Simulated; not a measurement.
Computed with an electronic-structure code, DFT PBE, scalar-relativistic, plane waves, PAW. All cells share a 420 eV cutoff and Γ-centred k meshes spaced about 0.3 Å⁻¹ or finer (0.25 for metals, 2π included). Collinear spin where magnetic atoms keep a moment.

Temperature and zero-point effects are left out.

Two relaxed structures of KTi4Zn2:

A. (no moments)

```
K Ti Zn
1.0
     3.87330    0.00000    0.00000
     0.00000    3.87330    0.00000
     0.00000    0.00000   10.62653
K Ti Zn
1 4 2
Direct
  0.50000 0.50000 0.00000
  0.50000 0.00000 0.30471
  0.00000 0.50000 0.69529
  0.50000 0.50000 0.50000
  0.00000 0.00000 0.50000
  0.50000 0.00000 0.69588
  0.00000 0.50000 0.30412
```

B. (no moments)

```
K Ti Zn
1.0
     3.78181    0.00000    0.00000
     0.00000    3.78181    0.00000
     0.00000    0.00000   11.04804
K Ti Zn
1 4 2
Direct
  0.00000 0.00000 0.50000
  0.00000 0.50000 0.81554
  0.50000 0.00000 0.81554
  0.00000 0.50000 0.18446
  0.50000 0.00000 0.18446
  0.00000 0.00000 0.00000
  0.50000 0.50000 0.00000
```

Question: Which arrangement of the elements on these sites is preferred, and by what margin?

Answer: A is lower, by 145 meV/atom. The two share one framework of sites and differ in which element sits where. A has space group P-4m2 (No. 115), 22.8 Å³/atom and no gap on its mesh; B has space group P4/mmm (No. 123), 22.6 Å³/atom and no gap. Counting all near atoms (those within 1.25 times the shortest distance at each site; a slash parts the counts of unlike sites), A has K 12, Ti 8/12, Zn 8 and B has K 12, Ti 8, Zn 12. Even the lower one lies +0.16 eV/atom against the reference forms of the elements (uncorrected), so neither is stable at this level. In A, K has 4 Zn at 3.77 Å, 4 Ti at 3.77 Å and 4 K at 3.87 Å; around Ti on a site of symmetry 2mm lie 4 Zn at 2.74 Å, 4 Ti at 2.84 Å and 2 K at 3.77 Å; around Zn lie 8 Ti at 2.74–2.84 Å and 2 K at 3.77 Å; 2 more sites not described. In B, K is surrounded by 4 K at 3.78 Å and 8 Ti at 3.97 Å; Ti has 4 Ti at 2.67 Å, 4 Zn at 2.78 Å, 4 Ti at 3.78 Å and 2 K at 3.97 Å; Zn on its first site is surrounded by 4 Zn at 2.67 Å and 8 Ti at 2.78 Å; 1 more site not described. Both come from trial cells of a structure search, whose lowest cell (P4mm, 23.1 Å³/atom) lies 19 meV/atom below the lower of the two.

Trial moments fell under 0.15 μB along the way in P-4m2 and P4/mmm; another start might hold them. With atoms moved at random, A came back. B had no clear such test and can be a saddle point.

Wall times with 7 atoms in the input, where recorded: PBE single point (2 runs), 15 to 18 s each; PBE cell relaxation (3 runs), 69 s to 4 min each. They ran on one thread of Intel Xeon 6975P-C (Granite Rapids). Launch command: `dft run input.yaml --threads 1 --pin off --max-ram 2560MiB --backend cpu --events-out ev --progress --plain --runs-dir out`. Each time covers all that its run computed. The hosts were shared with other jobs. The program was a development build.
